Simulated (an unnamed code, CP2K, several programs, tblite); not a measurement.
Energy against volume for AlBSb2 as one 4-atom ordering (P-4m2) on the zincblende lattice, at fixed shape and fractional coordinates, computed by several methods (PBE and r2SCAN, where shown, with plane waves in the unnamed code); the cell shown is that of r2SCAN. With free coordinates or axes held, a curve is too stiff, and on another method's shape its minimum isn't the method's own volume. Space group P-4m2 (No. 115), tetragonal; a = 4.006 Å, c = 5.880 Å in the conventional setting, 23.60 Å³ an atom. B has 4 Sb at 2.37 Å; Sb has 2 B at 2.37 Å and 2 Al at 2.61 Å; Al has 4 Sb at 2.61 Å. Simulation only: spin-unpolarised, and no claim that this is the phase found in nature. Energies count from each curve's lowest point; fits are third-order Birch-Murnaghan.

Space group P-4m2 (No. 115). a = 4.006 Å, b = 4.006 Å, c = 5.880 Å, α = 90.00°, β = 90.00°, γ = 90.00°
```tsv
atom	site	symmetry	x	y	z
B	1a	-4m2	0.0000	0.0000	0.0000
Sb	2g	2mm.	0.0000	0.5000	0.2148
Al	1c	-4m2	0.5000	0.5000	0.5000
```

**Question.** PBE/DZVP (CP2K), on the shape of the cell shown, gives

| V (Å³/atom) | E (meV/atom) |
| --- | --- |
| 20.765 | 128.69 |
| 22.181 | 37.53 |
| 23.597 | 0.00 |
| 25.012 | 1.51 |
| 26.428 | 31.16 |

What equilibrium volume and bulk modulus follow?

**Answer.** V₀ = 24.22 Å³ an atom and B₀ = 65 GPa.

**Question.** r2SCAN, on the shape of its own relaxed cell, gives
```csv
V (Å³/atom),E (meV/atom)
22.181,21.35
22.889,5.02
23.597,0.00
24.304,4.59
25.012,17.36
```
What equilibrium volume and bulk modulus follow?

**Answer.** V₀ = 23.59 Å³ an atom and B₀ = 72 GPa.

light PBE (260 eV and a coarse mesh), on the shape of the cell shown:
```csv
V (Å³/atom),E (meV/atom)
21.709,101.57
22.653,35.19
23.597,19.60
24.540,0.00
25.484,17.59
26.428,14.53
```
The points scatter about the fit by more than 0.3 meV an atom, since at so low a cutoff the number of plane waves jumps with the volume, so no fit is quoted.

**Question.** PBE, on the shape of its own relaxed cell, gives

| V (Å³/atom) | E (meV/atom) |
| --- | --- |
| 22.548 | 19.76 |
| 23.267 | 4.67 |
| 23.987 | 0.00 |
| 24.707 | 4.18 |
| 25.426 | 15.78 |

What equilibrium volume and bulk modulus follow?

**Answer.** V₀ = 23.99 Å³ an atom and B₀ = 65 GPa.

GFN2-xTB (tblite), on the shape of the cell shown, as a cluster of 72 atoms at the zone centre:
```
V (Å³/atom)  E (meV/atom)
     20.765        107.84
     22.181         26.21
     23.597          0.00
     25.012         10.66
     26.428         46.29
```
V₀ = 23.81 Å³ an atom and B₀ = 66 GPa.

Wall-clock times, where recorded: PBE single point in the unnamed code (11 runs, 4 atoms), 0.55 to 3.6 s each on 2 threads; r2SCAN single point in the unnamed code (5 runs, 4 atoms), 7.3 to 7.9 s each on 2 threads. They ran on Arm Neoverse V1. Each time covers all that its run computed. The hosts were shared, and the unnamed code was a development build.
